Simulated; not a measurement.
Level of theory: DFT PBE, scalar-relativistic, plane waves, PAW. All cells share a 420 eV cutoff and Γ-centred k meshes spaced at most about 0.3 Å⁻¹ (about 0.25 or finer for metals, 2π included). No spin polarisation.

Each guess is relaxed in cell and atoms at zero pressure, on a coarse mesh first where it starts far from rest and then on a converged one. The steps can't lower the symmetry of the start, but it can rise. Energies are static (0 K, no zero-point motion).

Two unrelaxed guesses for LiBr3:

A.

```
CELL_PARAMETERS angstrom
4.71209 0.00000 0.00000
0.00000 4.71209 0.00000
0.00000 0.00000 4.71209
ATOMIC_POSITIONS crystal
Li 0.00000 0.00000 0.00000
Br 0.00000 0.50000 0.50000
Br 0.50000 0.50000 0.00000
Br 0.50000 0.00000 0.50000
```

B.

```
CELL_PARAMETERS angstrom
4.74552 0.00000 0.00000
0.00000 4.74552 0.00000
0.00000 0.00000 4.74552
ATOMIC_POSITIONS crystal
Li 0.00000 0.00000 0.00000
Br 0.00000 0.50000 0.50000
Br 0.50000 0.00000 0.50000
Br 0.50000 0.50000 0.00000
```

Question: Where do they end, and which end is lower?

Answer: Both fall into one structure. A: Pm-3m at 26.2 Å³/atom → Pm-3m at 26.8 Å³/atom; B: Pm-3m at 26.7 Å³/atom → Pm-3m at 26.8 Å³/atom. Conventional cell: a = 4.749 Å. Li has 12 Br at 3.36 Å; around Br lie 4 Li at 3.36 Å and 8 Br at 3.36 Å.

```yaml
crystal:
  lattice:
    - [4.74945, 0.00000, 0.00000]
    - [0.00000, 4.74945, 0.00000]
    - [0.00000, 0.00000, 4.74945]
  atoms:
    - { symbol: Li, position: [0.00000, 0.00000, 0.00000] }
    - { symbol: Br, position: [0.00000, 0.50000, 0.50000] }
    - { symbol: Br, position: [0.50000, 0.00000, 0.50000] }
    - { symbol: Br, position: [0.50000, 0.50000, 0.00000] }
```

Ends held by symmetry can be saddle points. This end isn't the lowest form computed: that has space group R-3c (No. 167) and lies 296 meV/atom below it. Some candidate types were left out of the draw beforehand, so a known form may be missing.
